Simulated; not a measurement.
An input:

```yaml
crystal:
  lattice:
    - [0.0, 3.026880932, 3.026880932]
    - [3.026880932, 0.0, 3.026880932]
    - [3.026880932, 3.026880932, 0.0]
  atoms:
    - { symbol: Pt, position: [0.125, 0.125, 0.125] }
    - { symbol: Pt, position: [0.875, 0.875, 0.875] }
hamiltonian:
  xc: rpbe
  pseudopotentials:
    kind: paw
    paw:
      Pt: "pseudopotentials/Pt.paw"
basis:
  ecutwfc: 420
  fft_grid_basis: typed
kpoints:
  mp_grid: { grid: [11, 11, 11], shift: [0, 0, 0] }
magnetization:
  spin_polarized: false
scf:
  occupations: { method: fermi_dirac, width: 0.1 }
  lower_state_search: "off"
output:
  stress: true
```

Output

```
Engine: dft, aarch64-unknown-linux-gnu
Pseudopotentials: kind: paw
Pseudopotential: Pt, paw, valence charge 18, recommended cutoff 420 eV (normal) 
Functional definition: RPBE
  parameter kappa = 0.804
  parameter beta = 0.06672455060314922
  exchange = rpbe_x(kappa = kappa, mu = beta*pi^2/3)
  correlation = pbe_c(beta = beta)
Crystal: 2 atoms, lattice volume = 55.465 Å³
Basis set: ecut = 420 eV, 1067 PW (Γ)
Bands: 22, of which v1, the nominal top of the filled ones, is band 18 counted from 1 (17 counted from 0)
Symmetry: 48 space group operations
Space group: Fd-3m (ITA 227), of the structure as read, at distance tolerance 3.8e-5 Å
k-points: 56 of 1331
Non-local potential: Pt, projectors of the file, l = 0: 3, l = 1: 2, l = 2: 2, l = 3: 1
PAW form: soft (Blöchl's): semilocal exchange-correlation on the pseudo side does not see the compensation charge
PAW frozen core: Pt, regenerated for the run's functional, and the local potential with it (the file was generated under x = pbe(κ = 0.804, μ = 0.2195149727645171), c = pbe(β = 0.06672455060314922))
PAW one-centre angular grid: Pt, 590 points (default); XC on 64 Gauss nodes
Initial density: superposition of atomic densities (neutral atoms: chi_scale 0, normalization atom), corrected by the library's trained network
Initial wavefunctions: pseudopotential atomic-orbital guess
Functional: x = rpbe, c = pbe(β = 0.06672455060314922)
SCF iter   1: F=—  HF=-25071.532342 eV  |F-HF|=—  |Δ(HF+E_count)|=         —  Δρ=6.05e-3  dr2=1.80e-2  ethr=1.77e-3  ⟨swp⟩=5.8  Hψ=5106  notcnv=0
SCF iter   2: F=—  HF=-25071.530071 eV  |F-HF|=—  |Δ(HF+E_count)|=   2.27e-3  Δρ=2.21e-3  dr2=1.92e-3  ethr=5.00e-5  ⟨swp⟩=2.1  Hψ=2275  notcnv=0
SCF iter   3: F=—  HF=-25071.530371 eV  |F-HF|=—  |Δ(HF+E_count)|=   3.01e-4  Δρ=9.19e-4  dr2=6.21e-4  ethr=5.33e-6  ⟨swp⟩=2.0  Hψ=2222  notcnv=0
SCF iter   4: F=—  HF=-25071.530287 eV  |F-HF|=—  |Δ(HF+E_count)|=   8.44e-5  Δρ=4.01e-4  dr2=1.03e-4  ethr=1.73e-6  ⟨swp⟩=2.0  Hψ=1820  notcnv=0
SCF iter   5: F=—  HF=-25071.530269 eV  |F-HF|=—  |Δ(HF+E_count)|=   1.79e-5  Δρ=8.71e-5  dr2=4.92e-6  ethr=2.87e-7  ⟨swp⟩=2.0  Hψ=1679  notcnv=0
SCF iter   6: F=—  HF=-25071.530279 eV  |F-HF|=—  |Δ(HF+E_count)|=   1.03e-5  Δρ=8.68e-6  dr2=5.36e-8  ethr=2.78e-10  ⟨swp⟩=3.6  Hψ=5340  notcnv=0
SCF iter   7: F=-25071.530279 eV  HF=-25071.530279 eV  |F-HF|=8.73e-11  |Δ(HF+E_count)|=   5.53e-9  Δρ=4.30e-7  dr2=1.42e-10  ethr=1.49e-10  ⟨swp⟩=2.0  Hψ=4242  notcnv=0
SCF 1 converged in 7 iterations: F = -25071.530279 eV  dr2 = 1.42e-10
SCF converged after 7 iterations
Free energy (F): -25071.530279 eV
Harris-Foulkes:  -25071.530279 eV  (|F-HF|=8.73e-11)
Internal energy: -25071.348238 eV  (E = F + TS)
E sigma→0 (E₀):  -25071.439258 eV
Entropy (-TS):   -0.182042 eV (-91.021 meV/atom)
Fermi energy:    10.195024 eV
--- Per-component energies (eV) ---
  E_band       = -700.999263
  E_kinetic    = 1268.328374
  E_local      = -5072.543056  (includes V_loc(G=0)·N_el)
  E_nonlocal   = 400.321171
  E_hartree    = 1939.062948
  E_xc         = -518.986987
  E_vxc        = -597.985018  (∫ρ·V_xc dr)
  E_paw        = -18935.983901  (= ΣΔE_a)
  E_vpaw       = -577.246105  (= ΣTr[D̂ρ^β])
  E_aug_tail   = 0.000406  (compensation charges beyond the density's cutoff)
  E_ewald      = -4151.472550
  E_core_change = -0.074643  (= ΣΔE_core)
  E_smearing   = -0.182042  (= −TS)
  E_closure    = 0.000000  (closes the sum)
  Σ components = -25071.530279   (vs F -25071.530279, Δ=0.00e0)
--- Stress (GPa, compression-positive) ---
       -8.272647      -0.000000      -0.000000
       -0.000000      -8.272647       0.000000
       -0.000000       0.000000      -8.272647
  P = ⅓ Tr σ = -8.2726 GPa (-82.726 kbar)
```

Run time: the RPBE equation of state behind this (2 atoms in its input) took 1.8 s on 2 threads of Arm Neoverse V1. The host was shared, so the time is rough. The program was a development build.
